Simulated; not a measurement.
Computed with DFT PBE, scalar-relativistic, plane waves, PAW. Settings: cutoff 420 eV, Γ-centred meshes spaced at most about 0.3 Å⁻¹ (2π included), Gaussian smearing. No spin polarisation in the final relaxations.

These are static total energies at zero pressure.

Two relaxed structures of AlIn3N4:

A.

```
Al In N
1.0
    -2.29164    2.29164    4.57446
     2.29164   -2.29164    4.57446
     2.29164    2.29164   -4.57446
Al In N
1 3 4
Direct
  0.50000 0.50000 0.00000
  0.75000 0.25000 0.50000
  0.25000 0.75000 0.50000
  0.00000 0.00000 0.00000
  0.50000 0.00000 0.50000
  0.00000 0.50000 0.50000
  0.27650 0.27650 0.00000
  0.72350 0.72350 0.00000
```

B.

```
Al In N
1.0
     3.24775    0.00000    0.00000
     0.00000    3.24775    0.00000
     0.00000    0.00000    9.14169
Al In N
1 3 4
Direct
  0.00000 0.00000 0.50000
  0.00000 0.00000 0.00000
  0.50000 0.50000 0.26103
  0.50000 0.50000 0.73897
  0.00000 0.00000 0.27114
  0.50000 0.50000 0.50000
  0.00000 0.00000 0.72886
  0.50000 0.50000 0.00000
```

Question: Which is lower in energy, and by how much?

Answer: A is lower, by 9 meV/atom. A has Al and In ordered on rock salt sites, space group I4/mmm (No. 139), 12.0 Å³/atom and a gap of 0.18 eV on its mesh; B has Al and In ordered on rock salt sites, space group P4/mmm (No. 123), 12.1 Å³/atom and a gap of 0.13 eV. Counting N atoms around Al and In (those within 1.25 times the shortest such distance or 1.15 times the sum of covalent radii; a plus sign parts nearer from farther groups; a slash parts the counts of unlike sites), A has Al 2+4, In 4+2/6 and B has Al 2+4, In 6. Even the lower one lies +0.09 eV/atom against the reference forms of the elements (uncorrected), a margin that errors in the energy of the gaseous reference can exceed. In A, around Al lie 2 N at 2.04 Å and 4 N at 2.29 Å; In on a site of symmetry -4m2 is surrounded by 6 N at 2.29–2.30 Å; N on a site of symmetry mmm is surrounded by 4 In at 2.29 Å and 2 Al at 2.29 Å; 2 more sites not described. In B, around Al lie 2 N at 2.09 Å and 4 N at 2.30 Å; In on a site of symmetry 4/mmm has 4 N at 2.30 Å and 2 N at 2.48 Å; N on a site of symmetry 4mm is surrounded by 1 Al at 2.09 Å, 4 In at 2.30 Å and 1 In at 2.48 Å; 3 more sites not described. Both come from invented guesses. A third cell relaxed alike, in Cmmm, lies 7 meV/atom below the lower of the two.

Kohn–Sham gaps at this level usually fall short of measured ones. Cells relaxed within their symmetry can be saddle points.

Run times: 3 of the runs behind this (PBE cell relaxation; inputs of 8 atoms) needed 72 s to 3.7 min of wall time each, on one thread of Arm Neoverse V2. Launch command: `dft run input.yaml --threads 1 --pin off --max-ram 2560MiB --backend cpu --events-out ev --progress --plain --runs-dir out`. The hosts were shared with other jobs. The program was a development build.
